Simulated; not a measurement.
Computed with DFT PBE, scalar-relativistic, plane waves, PAW. All cells share a 420 eV cutoff and Γ-centred k meshes spaced about 0.3 Å⁻¹ or finer (0.25 for metals, 2π included). No spin polarisation.

Relaxed forms of Si4Br3:

Cell 1.

```cif
data_structure
_symmetry_space_group_name_H-M 'P-3m1'
_symmetry_Int_Tables_number 164
_cell_length_a 3.9477
_cell_length_b 3.9477
_cell_length_c 29.6950
_cell_angle_alpha 90.000
_cell_angle_beta 90.000
_cell_angle_gamma 120.000
_cell_volume 400.79
loop_
_atom_site_label
_atom_site_type_symbol
_atom_site_symmetry_multiplicity
_atom_site_Wyckoff_symbol
_atom_site_fract_x
_atom_site_fract_y
_atom_site_fract_z
_atom_site_occupancy
Si1 Si 2 d 0.33333 0.66667 0.36318 1
Si2 Si 2 c 0.00000 0.00000 0.33904 1
Si3 Si 2 d 0.33333 0.66667 0.06504 1
Si4 Si 2 c 0.00000 0.00000 0.03996 1
Br1 Br 2 d 0.33333 0.66667 0.43891 1
Br2 Br 2 c 0.00000 0.00000 0.26331 1
Br3 Br 2 d 0.33333 0.66667 0.14070 1
```

Cell 2.

```cif
data_structure
_symmetry_space_group_name_H-M 'P-3m1'
_symmetry_Int_Tables_number 164
_cell_length_a 7.8602
_cell_length_b 7.8602
_cell_length_c 8.6329
_cell_angle_alpha 90.000
_cell_angle_beta 90.000
_cell_angle_gamma 120.000
_cell_volume 461.91
loop_
_atom_site_label
_atom_site_type_symbol
_atom_site_symmetry_multiplicity
_atom_site_Wyckoff_symbol
_atom_site_fract_x
_atom_site_fract_y
_atom_site_fract_z
_atom_site_occupancy
Si1 Si 6 i 0.33471 0.16735 0.95972 1
Si2 Si 2 d 0.66667 0.33333 0.04106 1
Br1 Br 6 i 0.32933 0.16466 0.69744 1
```

Problem. How do gap and energy differ between these forms?

Solution. Gaps on the mesh: 1.02 eV for cell 1, none for cell 2. Lowest in energy is cell 1; cell 2 lies 199 meV/atom higher. The lowest form also has the widest gap. Counting Br atoms around Si (those within 1.25 times the shortest such distance or 1.15 times the sum of covalent radii; a plus sign parts nearer from farther groups; the shortest distance is added where it is long for a bond; a slash parts the counts of unlike sites): cell 1 (P-3m1, 28.6 Å³/atom) has Si 1/3 from 3.8 Å and Si–Si nets (shortest 2.37 Å); cell 2 (P-3m1, 33.0 Å³/atom) has Si 1/3+6 from 3.8 Å and Si–Si nets (shortest 2.37 Å).

Gaps are read on each cell's k mesh and can be smaller between its points; Kohn–Sham gaps at this level usually fall short of measured ones, and a small gap can close altogether. No dispersion correction is applied, so the spacing and binding between layers, chains or molecules are poorly described (P-3m1 at 28.6 Å³/atom, P-3m1 at 33.0 Å³/atom), and this can change margins and order among such cells. With atoms moved at random, cell 1 came back. Cell 2 had no clear such test and can be a saddle point. Some structure types and database cells were kept out of the candidates from the start, so a known form may be missing.

Both the 1.02 eV gap of cell 1 and its 199 meV/atom advantage trace back to how the bromine-free silicon is accommodated. Cell 1 combines fully brominated single silicon sheets with a thicker slab, in which two buckled sheets are joined by Si–Si bonds and capped by Br outside. Every Si thus has four covalent bonds, and bonding and antibonding states separate. Cell 2 instead spreads the bromine shortage over a single sheet, leaving a quarter of its Si atoms with only three Si neighbours and no Br within bonding distance. Their dangling-bond orbitals form partly filled bands, which accounts for the missing gap. Per cell of equal content, cell 2 has one Si–Si bond fewer, and the energy difference is about the size expected for such a loss. The comparison therefore favours gathering the unbrominated Si into a bonded slab over leaving bare sites. Spin ordering on those sites could lower the energy of cell 2 and perhaps open a gap, so its metallic character is established only for the nonmagnetic state.

Wall-clock times, where recorded: PBE cell relaxation (2 runs, 14 atoms), 3.2 to 5.2 min each on one thread; PBE phonon run, 16 min on 3 threads. They ran on Arm Neoverse V2. Launch command of the longest: `dft run input.yaml --threads 3 --pin off --max-ram 7680MiB --backend cpu --events-out ev --progress --plain --runs-dir out`. The times give a sense of scale, and aren't a controlled comparison. The hosts were shared, so the times are rough. The program was a development build.
